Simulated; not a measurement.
Polymorphs of Si₄B

The calculation used DFT PBE, scalar-relativistic, plane waves, PAW. All cells share a 420 eV cutoff and Γ-centred k meshes spaced at most about 0.3 Å⁻¹ (about 0.25 or finer for metals, 2π included). No spin polarisation.

Energies over the elements count from the elements' standard structures at the same level, with no fitted energy shifts.

These are static total energies at zero pressure. Only the structures computed here compete, so a lower one can exist. The k mesh leaves some 4 meV/atom of noise in the energy of each metallic cell.

Invented guesses were relaxed alike, and ends that match in structure were merged. ΔE counts from the first row. Coordination counts Si atoms around B (those within 1.25 times the shortest such distance or 1.15 times the sum of covalent radii, 1.27 where that leaves under three; a plus sign parts nearer from farther groups; the shortest distance is added where it exceeds 1.18 times the sum of covalent radii). The ends were matched against large subsets of the Crystallography Open Database and the Materials Project, so a missing match doesn't prove that a structure is unreported.

| # | reached from | type and space group | atoms | Å³/atom | coordination | ΔE (meV/atom) | gap on mesh (eV) | in databases |
| --- | --- | --- | --- | --- | --- | --- | --- | --- |
| 1 | a cell proposed by chemical analogy | I4_1/a (No. 88) | 10 | 17.0 | B 4 | 0 | 0.00 | no match |
| 2 | a cell proposed by chemical analogy | R-3m (No. 166) | 10 | 17.5 | B 3 | 126 | 0.00 | no match |
| 3 | CrB4 type (Immm) | Immm (No. 71) | 5 | 17.2 | B 4 | 291 | 0.00 | no match |
| 4 | P4Os type (P2_1/c) | P2_1/c (No. 14) | 10 | 13.8 | B 6 | 304 | 0.00 | no match |
| 5 | ScAg4 type (I4/m), changed on relaxing | I4/mmm (No. 139) | 5 | 12.9 | B 8 | 383 | 0.00 | no match |
| 6 | random cell | Fd-3m (No. 227) | 10 | 13.9 | B 4 | 387 | 0.00 | no match |
| 7 | CrGa4 type (Im-3m) | Im-3m (No. 229) | 5 | 13.8 | B 8 | 476 | 0.00 | no match |
| 8 | random cell | Pm-3m (No. 221) | 5 | 14.1 | B 6 | 606 | 0.00 | no match |
| 9 | random cell | P6/mmm (No. 191) | 5 | 16.5 | B 2+6 | 879 | 0.00 | no match |
| 10 | random cell | P6/mmm (No. 191) | 5 | 18.9 | B 2 | 889 | 0.00 | no match |
| 11 | random cell | P6/mmm (No. 191) | 5 | 17.3 | B 2 | 958 | 0.00 | no match |
| 12 | Mn4N type (Pm-3m) | Pm-3m (No. 221) | 5 | 18.7 | B 12+8 from 3.2 Å | 1491 | 0.00 | no match |

The lowest: Space group I4_1/a (No. 88), tetragonal, a = 8.161 Å, c = 5.114 Å. Around Si lie 1 B at 2.03 Å and 3 Si at 2.37–2.38 Å; B has 4 Si at 2.03 Å. Its energy over the elements is +0.14 eV/atom. It can't be a ground state, since the elements alone are lower. An observed structure of this formula, if there is one, may be missing.

```cif
data_structure
_symmetry_space_group_name_H-M 'I4_1/a:1'
_symmetry_Int_Tables_number 88
_cell_length_a 8.1615
_cell_length_b 8.1615
_cell_length_c 5.1143
_cell_angle_alpha 90.000
_cell_angle_beta 90.000
_cell_angle_gamma 90.000
_cell_volume 340.66
loop_
_atom_site_label
_atom_site_type_symbol
_atom_site_symmetry_multiplicity
_atom_site_Wyckoff_symbol
_atom_site_fract_x
_atom_site_fract_y
_atom_site_fract_z
_atom_site_occupancy
Si1 Si 16 f 0.18481 0.08989 0.22380 1
B1 B 4 a 0.00000 0.00000 0.00000 1
```

The second: Space group R-3m (No. 166), trigonal, a = 3.641 Å, c = 45.659 Å. Around Si on its first site lie 3 B at 2.19 Å and 1 Si at 2.38 Å; Si on its second site is surrounded by 4 Si at 2.31–2.38 Å; around Si on its third site lie 4 Si at 2.30–2.35 Å; B is surrounded by 1 B at 1.69 Å and 3 Si at 2.19 Å; 1 more site not described. Counting Si atoms around B, the first has B 4 and the second has B 3. The first holds Si–Si bonds in all directions (shortest 2.37 Å); the second holds Si–Si nets (shortest 2.30 Å) and B–B pairs (shortest 1.69 Å). Cells relaxed within their symmetry can be saddle points. Some types were kept out of the candidates beforehand, so the set may lack a known form.
